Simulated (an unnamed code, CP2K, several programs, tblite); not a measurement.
Energy against volume for PbSnO3, cubic perovskite, at fixed shape and fractional coordinates, computed by several methods (PBE and r2SCAN, where shown, with plane waves in the unnamed code); the cell shown is that of r2SCAN. It is cubic, Pm-3m (No. 221); conventional cell a = 4.076 Å, 13.54 Å³ an atom. Around Pb lie 12 O at 2.88 Å; around Sn lie 6 O at 2.04 Å; around O lie 2 Sn at 2.04 Å and 4 Pb at 2.88 Å. Spin-unpolarised throughout. Whether this structure exists isn't addressed. Energies count from each curve's lowest point; fits are third-order Birch-Murnaghan.

```cif
data_structure
_symmetry_space_group_name_H-M 'P 1'
_symmetry_Int_Tables_number 1
_cell_length_a 4.0756
_cell_length_b 4.0756
_cell_length_c 4.0756
_cell_angle_alpha 90.000
_cell_angle_beta 90.000
_cell_angle_gamma 90.000
_cell_volume 67.70
loop_
_atom_site_label
_atom_site_type_symbol
_atom_site_fract_x
_atom_site_fract_y
_atom_site_fract_z
_atom_site_occupancy
Pb1 Pb 0.00000 0.00000 0.00000 1
Sn1 Sn 0.50000 0.50000 0.50000 1
O1 O 0.50000 0.50000 0.00000 1
O2 O 0.50000 0.00000 0.50000 1
O3 O 0.00000 0.50000 0.50000 1
```

PBE/DZVP (CP2K), on the shape of the cell shown:
```tsv
V (Å³/atom)	E (meV/atom)
11.914	225.06
12.727	84.76
13.539	17.15
14.352	0.00
15.164	20.04
```
V₀ = 14.27 Å³ an atom and B₀ = 130 GPa.

Q: GFN1-xTB (tblite), on the shape of the cell shown, as a cluster of 40 atoms at the zone centre, gives
```csv
V (Å³/atom),E (meV/atom)
11.914,6.27
12.727,0.00
13.539,38.04
14.352,101.31
15.164,179.71
```
This method gives a far smaller gap than DFT in a full basis, or none.
What equilibrium volume and bulk modulus follow?

A: V₀ = 12.40 Å³ an atom and B₀ = 158 GPa.

light PBE (260 eV, its own mesh), on the shape of the cell shown:
```
V (Å³/atom)  E (meV/atom)
     12.456        131.72
     12.998         57.64
     13.539         20.95
     14.081          0.00
     14.622         94.15
     15.164         84.80
```
The points scatter about a smooth fit, as a low cutoff and a light mesh can make them, so no fit is quoted.

PBE/SZV (CP2K), on the shape of the cell shown:

| V (Å³/atom) | E (meV/atom) |
| --- | --- |
| 11.914 | 346.79 |
| 12.727 | 165.58 |
| 13.539 | 62.03 |
| 14.352 | 11.74 |
| 15.164 | 0.00 |

The lowest point is an end point, so the minimum isn't bracketed.

GFN2-xTB (tblite), on the shape of the cell shown, as a cluster of 40 atoms at the zone centre:
```
V (Å³/atom)  E (meV/atom)
     11.914         99.87
     12.727         30.94
     13.539          2.45
     14.352          0.00
     15.164         29.45
```
This method gives a far smaller gap than DFT in a full basis, or none.
The points scatter about a smooth fit, so no fit is quoted.

Spin-orbit coupling is left out; in compounds of Pb, Bi, Tl or Hg it can lower a gap by up to about 1 eV, split its edges or invert the bands.

Wall-clock times, where recorded: PBE single point in the unnamed code (6 runs, 5 atoms), 0.47 to 0.64 s each on 2 threads. They ran on Arm Neoverse V2. The hosts were shared, so the times are rough. The unnamed code was a development build.
